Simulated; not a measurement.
An input:

```yaml
crystal:
  lattice:
    - [0.0, 2.2821135031, 2.2821135031]
    - [2.2821135031, 0.0, 2.2821135031]
    - [2.2821135031, 2.2821135031, 0.0]
  atoms:
    - { symbol: Co, position: [0.0, 0.0, 0.0], spin: -1.724 }
    - { symbol: Co, position: [0.5, 0.5, 0.5], spin: -1.724 }
hamiltonian:
  xc: pbe
  pseudopotentials:
    kind: paw
    paw:
      Co: "pseudopotentials/Co.paw"
basis:
  ecutwfc: 420
  fft_grid_basis: typed
kpoints:
  mp_grid: { grid: [6, 6, 6], shift: [0, 0, 0] }
magnetization:
  spin_polarized: true
scf:
  occupations: { method: fermi_dirac, width: 0.1 }
```

and its output:

```
Engine: dft, aarch64-unknown-linux-gnu
Pseudopotentials: kind: paw
Pseudopotential: Co, paw, valence charge 17, recommended cutoff 420 eV (normal) 
Functional definition: PBE
  parameter kappa = 0.804
  parameter beta = 0.06672455060314922
  exchange = pbe_x(kappa = kappa, mu = beta*pi^2/3)
  correlation = pbe_c(beta = beta)
Crystal: 2 atoms, lattice volume = 23.771 Å³
Basis set: ecut = 420 eV, 459 PW (Γ)
Bands: 23, of which v1, the nominal top of the filled ones, is band 17 counted from 1 (16 counted from 0)
Symmetry: 96 space group operations
Space group: Pm-3m (ITA 221), of the structure as read, at distance tolerance 2.9e-5 Å
Magnetic group: BNS 221.92 (UNI 1594), of the structure as read, at distance tolerance 2.9e-5 Å
k-points: 16 of 216
Non-local potential: Co, projectors of the file, l = 0: 3, l = 1: 2, l = 2: 3, l = 3: 1
PAW form: soft (Blöchl's): semilocal exchange-correlation on the pseudo side does not see the compensation charge
PAW one-centre angular grid: Co, 590 points (default); XC on 64 Gauss nodes
Initial density: superposition of atomic densities (chi_scale 0.1, normalization cell)
Starting moments: Σ|m| = 3.448 μB on 2 of 2 sites
Initial wavefunctions: pseudopotential atomic-orbital guess
Functional: x = pbe(κ = 0.804, μ = 0.2195149727645171), c = pbe(β = 0.06672455060314922)
iter 1 solved again at ethr=2.83e-3 eV; its pass at ethr=3.10e-3 eV (dr2=9.62e-1 eV) is discarded
SCF iter   1: F=—  HF=-10249.133775 eV  |F-HF|=—  |Δ(HF+E_count)|=         —  Δρ=9.61e-2 (↑9.61e-2 ↓1.64e-2)  dr2=9.63e-1  dr2_m=6.31e-1  M=-3.734 μB ∫|m|=3.781 μB  β_m=0.30  ethr=2.83e-3  ⟨swp⟩=1.0  Hψ=3689  notcnv=0
Mixer restart at iter 1: flushing history
spin=Collinear: Kerker preconditioning applied to the charge; magnetization (m = ρ↑ − ρ↓) channel mixes plain (no charge-response kernel on spin).
SCF iter   2: F=—  HF=-10249.061696 eV  |F-HF|=—  |Δ(HF+E_count)|=   7.21e-2  Δρ=4.29e-2 (↑4.29e-2 ↓3.39e-2)  dr2=2.72e-2  dr2_m=3.08e-1  M=-3.658 μB ∫|m|=3.733 μB  β_m=0.42  ethr=2.83e-3  ⟨swp⟩=2.1  Hψ=1022  notcnv=0  defer=1
SCF iter   3: F=—  HF=-10250.079050 eV  |F-HF|=—  |Δ(HF+E_count)|=    1.02e0  Δρ=2.22e-2 (↑1.14e-2 ↓2.22e-2)  dr2=4.89e-2  dr2_m=4.88e-2  M=-3.562 μB ∫|m|=3.671 μB  β_m=0.61  ethr=8.00e-5  ⟨swp⟩=2.0  Hψ=1503  notcnv=0
SCF iter   4: F=—  HF=-10250.652784 eV  |F-HF|=—  |Δ(HF+E_count)|=   5.74e-1  Δρ=1.66e-2 (↑9.76e-3 ↓1.66e-2)  dr2=1.15e-1  dr2_m=3.28e-3  M=-3.512 μB ∫|m|=3.644 μB  β_m=0.80  ethr=8.00e-5  ⟨swp⟩=2.0  Hψ=1315  notcnv=0
SCF iter   5: F=—  HF=-10250.743095 eV  |F-HF|=—  |Δ(HF+E_count)|=   9.03e-2  Δρ=4.73e-3 (↑2.35e-3 ↓4.73e-3)  dr2=3.66e-3  dr2_m=4.85e-4  M=-3.470 μB ∫|m|=3.614 μB  β_m=0.90  ethr=8.00e-5  ⟨swp⟩=2.1  Hψ=1539  notcnv=0
SCF iter   6: F=—  HF=-10250.744422 eV  |F-HF|=—  |Δ(HF+E_count)|=   1.33e-3  Δρ=1.94e-3 (↑1.68e-3 ↓1.94e-3)  dr2=2.84e-3  dr2_m=6.73e-6  M=-3.473 μB ∫|m|=3.618 μB  β_m=0.95  ethr=1.08e-5  ⟨swp⟩=2.0  Hψ=1559  notcnv=0
SCF iter   7: F=—  HF=-10250.744010 eV  |F-HF|=—  |Δ(HF+E_count)|=   4.12e-4  Δρ=8.11e-4 (↑5.79e-4 ↓8.11e-4)  dr2=4.33e-4  dr2_m=4.08e-6  M=-3.471 μB ∫|m|=3.616 μB  β_m=0.97  ethr=8.36e-6  ⟨swp⟩=1.2  Hψ=748  notcnv=0
SCF iter   8: F=—  HF=-10250.743985 eV  |F-HF|=—  |Δ(HF+E_count)|=   2.47e-5  Δρ=2.11e-4 (↑9.59e-5 ↓2.11e-4)  dr2=1.67e-5  dr2_m=2.45e-6  M=-3.470 μB ∫|m|=3.616 μB  β_m=0.99  ethr=1.27e-6  ⟨swp⟩=2.1  Hψ=914  notcnv=0
SCF iter   9: F=—  HF=-10250.743986 eV  |F-HF|=—  |Δ(HF+E_count)|=   4.32e-7  Δρ=4.70e-5 (↑4.70e-5 ↓3.25e-5)  dr2=1.39e-7  dr2_m=3.00e-7  M=-3.470 μB ∫|m|=3.616 μB  β_m=0.99  ethr=4.91e-8  ⟨swp⟩=2.0  Hψ=945  notcnv=0
SCF iter  10: F=—  HF=-10250.743986 eV  |F-HF|=—  |Δ(HF+E_count)|=   1.20e-8  Δρ=5.61e-6 (↑3.76e-6 ↓5.61e-6)  dr2=2.52e-9  dr2_m=4.41e-9  M=-3.470 μB ∫|m|=3.616 μB  β_m=1.00  ethr=4.08e-10  ⟨swp⟩=2.0  Hψ=1041  notcnv=0
SCF iter  11: F=-10250.743986 eV  HF=-10250.743986 eV  |F-HF|=1.27e-11  |Δ(HF+E_count)|=  1.44e-10  Δρ=5.29e-7 (↑4.12e-7 ↓5.29e-7)  dr2=5.76e-12  dr2_m=4.27e-11  M=-3.470 μB ∫|m|=3.616 μB  ethr=7.42e-12  ⟨swp⟩=1.2  Hψ=2090  notcnv=0
SCF 1 converged in 11 iterations: F = -10250.743986 eV  dr2 = 5.76e-12
SCF converged after 11 iterations
Magnetization: -3.4701 μB (15.2649 up, 18.7351 down)
Absolute magnetization: 3.6159 μB (∫|ρ↑−ρ↓|, with the PAW one-centre terms)
Spin contamination: 0.0378 ħ² per cell (⟨S²⟩ above its minimum at these occupations)
Per-site moments (μB) at R_I (Å): [(-1.7464834860082934, 0.9413718200287501), (-1.7464834860082934, 0.9413718200287501)]
Free energy (F): -10250.743986 eV
Harris-Foulkes:  -10250.743986 eV  (|F-HF|=1.27e-11)
Internal energy: -10250.661343 eV  (E = F + TS)
E sigma→0 (E₀):  -10250.702664 eV
Entropy (-TS):   -0.082643 eV (-41.321 meV/atom)
Fermi energy:    17.002459 eV
--- Per-component energies (eV) ---
  E_band       = -551.064747
  E_kinetic    = 909.836420
  E_local      = -6118.625230  (includes V_loc(G=0)·N_el)
  E_nonlocal   = 915.922667
  E_hartree    = 2569.817776
  E_xc         = -316.964919
  E_vxc        = -408.961239  (∫ρ·V_xc dr)
  E_paw        = -3036.757212  (= ΣΔE_a)
  E_vpaw       = -988.872931  (= ΣTr[D̂ρ^β])
  E_aug_tail   = 0.000145  (compensation charges beyond the density's cutoff)
  E_ewald      = -5173.890989
  E_smearing   = -0.082643  (= −TS)
  E_closure    = 0.000000  (closes the sum)
  Σ components = -10250.743986   (vs F -10250.743986, Δ=0.00e0)
```

Launched by

```sh
dft run input.yaml --threads 4 --pin off --max-ram 8192MiB --backend cpu --events-out ev --progress --plain --runs-dir out
```

On 4 threads of Arm Neoverse V1 (shared host) this took about 0.82 s of wall time and 2.3 s of CPU time, with 0.28 GiB at the peak.
